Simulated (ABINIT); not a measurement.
# CuO (P-6m2) in ABINIT: reference runs

How does CuO come out in PBE? The cell is run as given and disturbed.

All numbers are computed with ABINIT 10.8.3 (patched build); they aren't measurements. Logs are shortened: lines on timing, memory, paths and dates and some standing lists are left out, and cuts for length are marked. The log counts tension as positive stress, the text compression.

## Step 1: The crystal as given

The structure is hexagonal, space group P-6m2 (No. 187). Conventional cell: a = 2.836 Å, b = 2.836 Å, c = 2.768 Å, α = 90.00°, β = 90.00°, γ = 120.00°. Cu (site symmetry -6m2) has 6 O at 2.14 Å as nearest neighbours. Around O (site symmetry -6m2) lie 6 Cu at 2.14 Å.

Measurements of this composition are mostly on another form, of space group No. 15.

## Step 2: Single point, PBE

Contents of run.abi:

```
# Pseudopotentials
pp_dirpath "./"
pseudos "Cu.GGA_PBE-JTH.xml, O.GGA_PBE-JTH.xml"

# Structure
acell 3*1.0 Angstrom
rprim
     2.8363251100     0.0000000000     0.0000000000
    -1.4181625500     2.4563296000     0.0000000000
     0.0000000000     0.0000000000     2.7681127800
ntypat 2
znucl 29 8
natom 2
typat 1 2
xred
     0.0000000000     0.0000000000     0.0000000000
     0.6666666667     0.3333333333     0.5000000000

# Plane-wave basis
ecut 26.0
pawecutdg 48.0
pawxcdev 0

# k points
kptopt 1
ngkpt 11 11 10
nshiftk 1
shiftk 0.0 0.0 0.0

# Exchange and correlation
ixc 11

# Bands and occupations
nband 17
occopt 3
tsmear 0.05 eV

# SCF cycle
nstep 100
tolvrs 1.0e-9

# Output
iomode 3
prtwf 0
prteig 0
prtebands 0
enunit 2
prtden 1
prtvha 1
prtvclmb 1
prtpot 1
```

Potentials or basis: JTH PAW PBE v2.0.

The run is started by

```
mpirun --bind-to none -np 4 abinit run.abi > log 2>&1
```

run.abo:

```text
.Version 10.8.3 of ABINIT
 Symmetries : space group P-6 m 2 (#187); Bravais hP (primitive hexag.)
================================================================================
 Values of the parameters that define the memory need of the present run
     intxc =       0    ionmov =       0      iscf =      17    lmnmax =      18
     lnmax =       6     mgfft =      27  mpssoang =       3    mqgrid =    3001
     natom =       2  nloc_mem =       2    nspden =       1   nspinor =       1
    nsppol =       1      nsym =      12    n1xccc =       1    ntypat =       2
    occopt =       3   xclevel =       2
       mpw =         838          nfft =       19683          nkpt =          96
Pmy_natom=         1
 PAW method is used; the additional fine FFT grid is defined by:
   mgfftf=        36    nfftf =     46656
================================================================================
================================================================================

--------------------------------------------------------------------------------
------------- Echo of variables that govern the present computation ------------
--------------------------------------------------------------------------------
 -outvars: echo values of preprocessed input variables --------
            acell      1.8897261259E+00  1.8897261259E+00  1.8897261259E+00 Bohr
              amu      6.35460000E+01  1.59994000E+01
             ecut      2.60000000E+01 Hartree
           enunit           2
                       outvar_i_n : Printing only first  50 k-points.
              ixc          11
                       outvar_i_n : Printing only first  50 k-points.
         kptrlatt       11    0    0      0   11    0      0    0   10
          kptrlen      5.23097504E+01
            natom           2
            nband          17
            ngfft          27      27      27
          ngfftdg          36      36      36
             nkpt          96
            nstep         100
             nsym          12
           ntypat           2
                       prtocc : prtvol=0, do not print more k-points.
           occopt           3
        pawecutdg      4.80000000E+01 Hartree
         pawxcdev           0
        prtebands           0
           prteig           0
           prtpot           1
         prtvclmb           1
           prtvha           1
            prtwf           0
            rprim      2.8363251100E+00  0.0000000000E+00  0.0000000000E+00
                      -1.4181625500E+00  2.4563296000E+00  0.0000000000E+00
                       0.0000000000E+00  0.0000000000E+00  2.7681127800E+00
          spgroup         187
           tolvrs      1.00000000E-09
           tsmear      1.83746611E-03 Hartree
            typat      1  2
           useylm           1
                       outvars : Printing only first  50 k-points.
           xangst      0.0000000000E+00  0.0000000000E+00  0.0000000000E+00
[... 147 lines left out ...]
    2     -0.00000000000000     0.00000000000000    -0.00000000000000
 frms,max,avg= 2.2684123E-26 2.9700488E-26   0.000E+00  0.000E+00  0.000E+00 h/b

 cartesian forces (eV/Angstrom) at end:
    1      0.00000000000000    -0.00000000000000    -0.00000000000000
    2     -0.00000000000000     0.00000000000000    -0.00000000000000
 frms,max,avg= 1.1664645E-24 1.5272605E-24   0.000E+00  0.000E+00  0.000E+00 e/A
 length scales=  1.889726125908  1.889726125908  1.889726125908 bohr
              =  1.000000000000  1.000000000000  1.000000000000 angstroms
 Fermi (or HOMO) energy (hartree) =   0.21082   Average Vxc (hartree)=  -0.43580
 Eigenvalues (hartree) for nkpt=  96  k points:
 kpt#   1, nband= 17, wtk=  0.00083, kpt=  0.0000  0.0000  0.0000 (reduced coord)
  -3.90872   -2.34739   -2.33946   -2.33946   -0.49669    0.07946    0.07946    0.09321
   0.11415    0.14751    0.14751    0.20571    0.20571    0.24934    0.76772    0.82180
   0.82180
      occupation numbers for kpt#   1
   2.00000    2.00000    2.00000    2.00000    2.00000    2.00000    2.00000    2.00000
   2.00000    2.00000    2.00000    1.88280    1.88280    0.00000    0.00000    0.00000
   0.00000
 prteigrs : prtvol=0 or 1, do not print more k-points.

 Fermi (or HOMO) energy (eV) =   5.73662   Average Vxc (eV)= -11.85859
 Eigenvalues (   eV  ) for nkpt=  96  k points:
 kpt#   1, nband= 17, wtk=  0.00083, kpt=  0.0000  0.0000  0.0000 (reduced coord)
-106.36175  -63.87579  -63.65984  -63.65984  -13.51554    2.16215    2.16215    2.53634
   3.10624    4.01401    4.01401    5.59779    5.59779    6.78499   20.89080   22.36221
  22.36221
 prteigrs : prtvol=0 or 1, do not print more k-points.

--- !EnergyTerms
iteration_state     : {dtset: 1, }
comment             : Components of total free energy in Hartree
kinetic             :  1.84010729147732E+01
hartree             :  4.93231211073482E+01
xc                  : -5.62558159277168E+00
Ewald energy        : -1.27955195374669E+02
psp_core            :  8.03025552009078E+00
local_psp           : -1.25202233565014E+02
PAW spherical_terms : -3.10216685423826E+01
internal            : -2.14050229532625E+02
'-kT*entropy'       : -8.70690719100232E-04
total_energy        : -2.14051100223344E+02
total_energy_eV     : -5.82462716455461E+03
...

--- !EnergyTermsDC
iteration_state     : {dtset: 1, }
comment             : '"Double-counting" decomposition of free energy'
band_energy         : -2.11452744861666E+01
Ewald energy        : -1.27955195374669E+02
psp_core            :  8.03025552009078E+00
xc_dc               : -4.76634639064401E+01
PAW spherical_terms : -2.53165529443489E+01
internal            : -2.14050231191534E+02
'-kT*entropy'       : -8.70690719100232E-04
total_energy_dc     : -2.14051101882253E+02
total_energy_dc_eV  : -5.82462720969582E+03
...

--- !EnergyTermsWithPAWCore
iteration_state     : {dtset: 1, }
comment             : 'Components of total free energy, including PAW core contributions'
Total energy        : -1.73018639721102E+03
Total energy DC     : -1.73018639886993E+03
Total energy (eV)   : -4.70807703320515E+04
Total energy DC (eV): -4.70807703771927E+04
...

 Cartesian components of stress tensor (hartree/bohr^3)
  sigma(1 1)= -8.78696129E-05  sigma(3 2)=  0.00000000E+00
  sigma(2 2)= -8.78696805E-05  sigma(3 1)=  0.00000000E+00
  sigma(3 3)=  2.56615054E-04  sigma(2 1)= -1.25421158E-10

-Cartesian components of stress tensor (GPa)         [Pressure= -7.9315E-01 GPa]
- sigma(1 1)= -2.58521327E+00  sigma(3 2)=  0.00000000E+00
- sigma(2 2)= -2.58521526E+00  sigma(3 1)=  0.00000000E+00
- sigma(3 3)=  7.54987555E+00  sigma(2 1)= -3.69001788E-06

== END DATASET(S) ==============================================================
================================================================================

 -outvars: echo values of variables after computation  --------
            acell      1.8897261259E+00  1.8897261259E+00  1.8897261259E+00 Bohr
           etotal     -2.1405110188E+02
            fcart      2.5721377263E-26 -2.9700488209E-26 -0.0000000000E+00
                      -2.5721377263E-26  2.9700488209E-26 -0.0000000000E+00
            rprim      2.8363251100E+00  0.0000000000E+00  0.0000000000E+00
                      -1.4181625500E+00  2.4563296000E+00  0.0000000000E+00
                       0.0000000000E+00  0.0000000000E+00  2.7681127800E+00
           strten     -8.7869612897E-05 -8.7869680539E-05  2.5661505408E-04
                       0.0000000000E+00  0.0000000000E+00 -1.2542115844E-10
           xangst      0.0000000000E+00  0.0000000000E+00  0.0000000000E+00
                       1.4181625567E+00  8.1877653333E-01  1.3840563900E+00
             xred      0.0000000000E+00  0.0000000000E+00  0.0000000000E+00
                       6.6666666667E-01  3.3333333333E-01  5.0000000000E-01
 Calculation completed.
```

Wall time 13 s (4 MPI ranks of Arm Neoverse V2, shared host); peak memory 0.4 GiB.

Results:

| Quantity | Value |
| --- | --- |
| Free energy | -5824.6272 eV |
| Pressure | -0.8 GPa |
| Band gap on the k mesh | none (metal or under the smearing width) |
| Valence electrons inside the program's atomic spheres | Cu 17.24; O 4.46 |

Stress tensor (GPa, compression positive):
```
 2.59  0.00  0.00
 0.00  2.59  0.00
 0.00  0.00 -7.55
```

Levels at points of the mesh, in eV from the Fermi level:
```tsv
k point	band 10	band 11	band 12	band 13	band 14	band 15	band 16	band 17
(0.00, 0.00, 0.00)	-1.72	-1.72	-0.14	-0.14	1.05	15.15	16.63	16.63
(0.00, 0.00, 0.50)	-2.20	-1.50	-0.18	-0.18	7.12	7.58	20.95	20.95
```

Caveat: an odd number of electrons without spin polarisation forces a metal; a magnetic or distorted state may lie lower; the run has no spin polarisation; semilocal functionals often make such compounds metallic where correlation or magnetic order opens a gap, which also shifts bond lengths. With open d or f shells a metallic result of PBE can be an artefact of self-interaction; +U or a hybrid may open a gap.

## Step 3: Single point, PBE (atoms moved at random, drawn with an rms of 0.05 Å)

Contents of run.abi:

```
# Pseudopotentials
pp_dirpath "./"
pseudos "Cu.GGA_PBE-JTH.xml, O.GGA_PBE-JTH.xml"

# Structure
acell 5.3598776583 5.3598776558 5.2309750363
rprim
     1.0000000000     0.0000000000     0.0000000000
    -0.4999999985     0.8660254047     0.0000000000
     0.0000000000     0.0000000000     1.0000000000
ntypat 2
znucl 29 8
natom 2
typat 1 2
xred
     0.0118650000     0.0046010000    -0.0191100000
     0.6452750000     0.3278360000     0.5076110000
chkprim 0
chksymtnons 0
tolsym 1.0e-6

# Plane-wave basis
ecut 707.496042 eV
pawecutdg 48.0
pawxcdev 0

# k points
kptopt 1
ngkpt 11 11 10
nshiftk 1
shiftk 0.0 0.0 0.0

# Exchange and correlation
ixc 11

# Bands and occupations
nband 17
occopt 3
tsmear 0.05 eV

# SCF cycle
nstep 100
tolvrs 1.0e-9

# Output
iomode 3
prtwf 0
prteig 0
prtebands 0
enunit 2
prtden 1
prtvha 1
prtvclmb 1
prtpot 1
```

Potentials or basis: JTH PAW PBE v2.0.

The run is started by

```
mpirun --bind-to none -np 4 abinit run.abi > log 2>&1
```

It took 67 s on 4 MPI ranks of Arm Neoverse V2, shared host; peak memory 0.64 GiB.

It converged, with:

```yaml
Free_energy: -5824.6205 eV
Pressure: 0.1 GPa
Largest_force: 0.284 eV/Å
Band_gap_on_the_k_mesh: none (metal or under the smearing width)
Valence_electrons_inside_the_program's_atomic_spheres: Cu 17.24; O 4.47
```

Forces in eV/Å, atoms in the order of the input:
```
Cu   0.048 -0.028  0.279
O   -0.048  0.028 -0.279
```

Stress tensor (GPa, compression positive):
```
 3.68 -0.36 -0.78
-0.36  3.30 -0.29
-0.78 -0.29 -6.64
```

Levels at points of the mesh, in eV from the Fermi level:
| k point | band 10 | band 11 | band 12 | band 13 | band 14 | band 15 | band 16 | band 17 |
| --- | --- | --- | --- | --- | --- | --- | --- | --- |
| (0.00, 0.00, 0.00) | -1.77 | -1.69 | -0.31 | -0.01 | 1.05 | 15.02 | 16.38 | 16.90 |
| (0.00, 0.00, 0.50) | -2.22 | -1.52 | -0.46 | 0.08 | 7.08 | 7.59 | 20.72 | 21.13 |

Caveat: an odd number of electrons without spin polarisation forces a metal; a magnetic or distorted state may lie lower; the run has no spin polarisation; semilocal functionals often make such compounds metallic where correlation or magnetic order opens a gap, which also shifts bond lengths.

## Step 4: Equation of state, PBE

Contents of run.abi:

```
# Datasets: one volume each
ndtset 7
scalecart1 3*0.9795861087
scalecart2 3*0.9864848297
scalecart3 3*0.9932883884
scalecart4 3*1.0000000000
scalecart5 3*1.0066227096
scalecart6 3*1.0131594038
scalecart7 3*1.0196128224

# Pseudopotentials
pp_dirpath "./"
pseudos "Cu.GGA_PBE-JTH.xml, O.GGA_PBE-JTH.xml"

# Structure
acell 3*1.0 Angstrom
rprim
     2.8363251100     0.0000000000     0.0000000000
    -1.4181625500     2.4563296000     0.0000000000
     0.0000000000     0.0000000000     2.7681127800
ntypat 2
znucl 29 8
natom 2
typat 1 2
xred
     0.0000000000     0.0000000000     0.0000000000
     0.6666666667     0.3333333333     0.5000000000

# Plane-wave basis
ecut 26.0
pawecutdg 48.0
pawxcdev 0

# k points
kptopt 1
ngkpt 11 11 10
nshiftk 1
shiftk 0.0 0.0 0.0

# Exchange and correlation
ixc 11

# Bands and occupations
nband 17
occopt 3
tsmear 0.05 eV

# SCF cycle
nstep 100
tolvrs 1.0e-9

# Output
iomode 3
prtwf 0
prtden 0
prteig 0
prtebands 0
enunit 2
```

The run is started by

```
mpirun --bind-to none -np 4 abinit run.abi > log 2>&1
```

It took 86 s on 4 MPI ranks of Arm Neoverse V2, shared host; peak memory 0.52 GiB.

The run converged. Its results:

- Equilibrium volume: 9.63 Å³/atom
- Bulk modulus at fixed shape and positions: 169 GPa
- Pressure derivative of the bulk modulus: 4.5

Energy against volume, from the lowest point:
```tsv
volume (Å³/atom)	energy (meV/atom)
9.064	19.44
9.257	8.11
9.450	1.78
9.643	0.00
9.836	2.29
10.028	8.18
10.221	17.31
```

Caveat: pressures at fixed basis lie under the slope of the energies; the cell was scaled at fixed shape and fractional positions, which overstates the stiffness of a crystal with free parameters, most of all of layers and chains; the run has no spin polarisation.

## Step 5: Summary

| task | cell | gap on the mesh (eV) | pressure (GPa) |
| --- | --- | --- | --- |
| single point | as given | none | -0.8 |
| single point | atoms moved at random, drawn with an rms of 0.05 Å | none | 0.1 |
| equation of state | as given | - | - |

Alike in all rows: level PBE; potentials or basis JTH PAW PBE v2.0; no spin polarisation; k mesh 11 × 11 × 10; cutoff (eV) 707; smearing fermi-dirac 0.05 eV.

Caveats: the run has no spin polarisation; an odd number of electrons without spin polarisation forces a metal (some runs); a magnetic or distorted state may lie lower (some runs); semilocal functionals often make such compounds metallic where correlation or magnetic order opens a gap, which also shifts bond lengths (some runs); pressures at fixed basis lie under the slope of the energies (some runs); the cell was scaled at fixed shape and fractional positions, which overstates the stiffness of a crystal with free parameters, most of all of layers and chains (some runs).

Total energies depend on the potentials used, so only differences within one code and one set of settings carry meaning.
